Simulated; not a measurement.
Method: DFT PBE, scalar-relativistic, plane waves, PAW. All cells share a 420 eV cutoff and Γ-centred k meshes spaced about 0.3 Å⁻¹ or finer (0.25 for metals, 2π included). No spin polarisation.

All energies are static (0 K, no zero-point motion).

Compare these two cells of RbZr₂Si₃, each relaxed at this level.

A. Space group Amm2 (No. 38), orthorhombic, a = 3.711 Å, b = 4.164 Å, c = 19.248 Å. Around Rb lie 4 Si at 3.56 Å, 2 Rb at 3.71 Å, 2 Si at 3.98 Å, 4 Zr at 4.03–4.23 Å, 2 Rb at 4.16 Å and 2 Si at 4.51 Å; Zr on its first site has 4 Si at 2.79 Å, 2 Si at 3.00 Å, 2 Zr at 3.01 Å, 2 Zr at 3.71 Å and 2 Rb at 4.03 Å; around Zr on its second site lie 2 Si at 2.61 Å, 4 Si at 2.80 Å, 2 Zr at 3.01 Å, 2 Si at 3.11 Å, 2 Zr at 3.71 Å, 2 Zr at 4.16 Å and 2 Rb at 4.23 Å; around Si on its first site lie 2 Si at 2.58 Å, 2 Zr at 2.61 Å and 4 Rb at 3.56 Å; Si on its second site has 2 Si at 2.58 Å, 4 Zr at 2.80 Å, 2 Si at 2.80 Å, 2 Zr at 3.00 Å, 2 Si at 3.71 Å, 2 Si at 4.16 Å and 2 Rb at 4.51 Å; 1 more site not described.

B. Space group Pmm2 (No. 25), orthorhombic, a = 3.617 Å, b = 3.866 Å, c = 10.565 Å. Rb has 3 Si at 3.44–3.51 Å, 2 Rb at 3.62 Å, 2 Rb at 3.87 Å and 4 Zr at 4.32 Å; Zr on its first site has 8 Si at 2.85–2.93 Å, 2 Si at 3.47 Å and 2 Zr at 3.48 Å; Zr on its second site is surrounded by 6 Si at 2.65–2.71 Å, 4 Zr at 3.48–3.62 Å, 2 Zr at 3.87 Å and 4 Rb at 4.32 Å; Si on its first site has 1 Si at 2.32 Å, 2 Si at 2.56 Å and 6 Zr at 2.71–2.85 Å; Si on its second site is surrounded by 1 Si at 2.32 Å, 4 Zr at 2.93 Å and 2 Rb at 3.44 Å; 1 more site not described.

Question: Which form is favoured at zero pressure, and by what margin per atom?

Answer: B is lower, by 60 meV/atom. A has space group Amm2 (No. 38), 24.8 Å³/atom and no gap on its mesh; B has space group Pmm2 (No. 25), 24.6 Å³/atom and no gap. Counting Si atoms around Rb and Zr (those within 1.25 times the shortest such distance or 1.15 times the sum of covalent radii; a plus sign parts nearer from farther groups; a slash parts the counts of unlike sites), A has Rb 4+2, Zr 6/6+2 and B has Rb 3, Zr 6/8+2. B holds Si–Si pairs (shortest 2.32 Å); in A the shortest Si–Si distance is 2.58 Å, near bonding range too. Both come from trial cells of a structure search, whose lowest cell (Cm, 26.1 Å³/atom) lies 18 meV/atom below the lower of the two.

Trial moments fell under 0.15 μB along the way in Amm2 and Pmm2; another start might hold them. Cells relaxed within their symmetry can be saddle points. Some candidate types were left out of the draw beforehand, so a known form may be missing.

Wall time of the runs with 6 atoms in the input, where recorded: PBE single point (2 runs), 42 to 45 s each; PBE cell relaxation (3 runs), 3.5 to 7.6 min each. They ran on one thread of Arm Neoverse V1. Launch command: `dft run input.yaml --threads 1 --pin off --max-ram 2560MiB --backend cpu --events-out ev --progress --plain --runs-dir out`. The times give a sense of scale, and aren't a controlled comparison. The hosts were shared, so the times are rough. The program was a development build.
